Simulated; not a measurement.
**RbSn2P3O12 — ¹¹⁹Sn Mössbauer parameters**

Cell: a diffraction structure from the COD, ions relaxed with PBE at fixed cell.

Space group R-3:H (No. 148); a = 8.3400, c = 24.0070 Å, γ = 120.00°.

```
site  Wyckoff  site symmetry       x       y       z
 Rb1       3b            -3.  0.0000  0.0000  0.5000
 Rb2       3a            -3.  0.0000  0.0000  0.0000
 Sn3       6c             3.  0.0000  0.0000  0.3516
 Sn5       6c             3.  0.0000  0.0000  0.8441
   P      18f              1  0.6650  0.0421  0.5829
 O13      18f              1  0.4718  0.8886  0.5636
 O19      18f              1  0.9676  0.7812  0.3053
 O25      18f              1  0.7904  0.9581  0.5939
 O31      18f              1  0.7611  0.1936  0.5376
```

One atom of each set is listed; the run and its k-mesh use a cell of 36 atoms with edges of 9.34, 9.34, 9.34 Å.

The numbers come from a DFT calculation (r2SCAN, plane waves and PAW, scalar-relativistic, 500 eV cutoff, Γ-centred 4×4×4 k-points, Fermi–Dirac smearing 0.02 eV).

Isomer shifts (against SnO₂) follow from the electron density at the nucleus, δ = α(ρ − ρ₀), with α = 0.093 mm s⁻¹ a₀³ and ρ₀ = 183072.84 a₀⁻³ from a line fitted to 8 measured compounds at this level of theory (rms miss 0.14 mm/s). ΔE_Q = ½eQV_zz(1 + η²/3)^½ with Q = -0.132 b for the 23.9 keV state.

**Question.** Give the isomer shift and quadrupole splitting of each Sn site.

**Answer.** 

```tsv
site	atoms	first shell	ρ − ρ₀ (a₀⁻³)	δ (mm/s)	ΔE_Q (mm/s)	η
Sn3	2	6 O at 2.04–2.07 Å	-3.1	-0.29	0.21	0.00
Sn5	2	6 O at 2.06 Å	-2.5	-0.23	0.15	0.00
```

The shifts of Sn3, Sn5 are typical of Sn(IV) in an ionic setting.

The largest force is 0.5 eV/Å, so the atoms aren't at the calculated equilibrium and relaxing them would move these values. Without spin–orbit coupling (the program notes it for Sn) the gradients can shift by some per cent, and by up to a factor of two, as the program warns. With these PAW files V_zz is typically within 2 to 3 % of all-electron values, but misses above 10 % occur on Sn.

The run behind this (36 atoms in its input) needed 4.6 min (wall time) on one thread of Arm Neoverse V1. The command was `dft run input.yaml --threads 1 --pin off --max-ram 3072MiB --backend cpu --events-out ev --progress --plain --runs-dir out`. The host was shared with other jobs. The program was a development build.
